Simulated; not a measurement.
**K₂ZrF₆ — ⁹¹Zr NMR of the central transition**

Cell: a measured structure from the Crystallography Open Database (COD), its atoms then relaxed with PBE in this cell.

```cif
data_K2ZrF6
_symmetry_space_group_name_H-M 'C2/c'
_symmetry_Int_Tables_number 15
_cell_length_a 6.5665
_cell_length_b 11.4444
_cell_length_c 6.9420
_cell_angle_alpha 90.000
_cell_angle_beta 90.567
_cell_angle_gamma 90.000
loop_
_atom_site_label
_atom_site_type_symbol
_atom_site_symmetry_multiplicity
_atom_site_Wyckoff_symbol
_atom_site_fract_x
_atom_site_fract_y
_atom_site_fract_z
K K 8 f 0.5191 0.8430 0.5021
Zr Zr 4 e 0.5000 0.5486 0.7500
F7 F 8 f 0.2916 0.9866 0.7184
F11 F 8 f 0.6919 0.6949 0.7754
F15 F 8 f 0.4662 0.6001 0.0461
```

One atom of each set is listed; the run and its k-mesh use a cell of 18 atoms with edges of 6.60, 6.60, 6.94 Å.

Method: Kohn–Sham DFT, PBE, plane waves and PAW, scalar-relativistic, 420 eV cutoff, Γ-centred 4×4×3 k-points, fixed occupations.

⁹¹Zr has I = 5/2 and Q = -176.0 mb (Pyykkö 2018); at 23.5 T its Larmor frequency is ν₀ = 93.4 MHz. Only the quadrupole interaction is simulated: positions count from each site's isotropic chemical shift, and shift anisotropy, dipolar and J coupling are left out.

Simulated pattern of one Zr site (static powder, Gaussian broadening 30 kHz):

offset (kHz), height and a bar:
```
   -784.6          0 
   -732.1          8 ##
   -679.6         22 #######
   -627.1         24 #######
   -574.6         25 #######
   -522.1         26 ########
   -469.7         28 ########
   -417.2         29 #########
   -364.7         31 #########
   -312.2         34 ##########
   -259.7         37 ###########
   -207.2         41 ############
   -154.7         46 ##############
   -102.3         54 ################
    -49.8         72 ######################
      2.7        100 ##############################
     55.2         72 ######################
    107.7         36 ###########
    160.2         26 ########
    212.6         23 #######
    265.1         21 ######
    317.6         20 ######
    370.1          7 ##
    422.6          0
```

Q: Which |C_Q| and η does the pattern imply?

A: The pattern spans 1086 kHz before broadening and its centre of gravity is at -145 kHz, which fixes P_Q; the places of the horns and steps fix η. That gives P_Q = 47.5 MHz, |C_Q| = 41.4 MHz and η = 0.97. The sign of C_Q can't be read from the pattern.

Without spin–orbit coupling (the program notes it for Zr) the gradients can shift by some per cent, and by up to a factor of two, as the program warns.

Cost: the run behind this (18 atoms in its input) needed 12 min (wall time) on one thread of Intel Xeon Platinum 8488C (Sapphire Rapids), with a peak memory of 1.2 GiB. The command was `dft run input.yaml --threads 1 --pin off --max-ram 3072MiB --backend cpu --events-out ev --progress --plain --runs-dir out`. The host was shared, and the program was a development build.
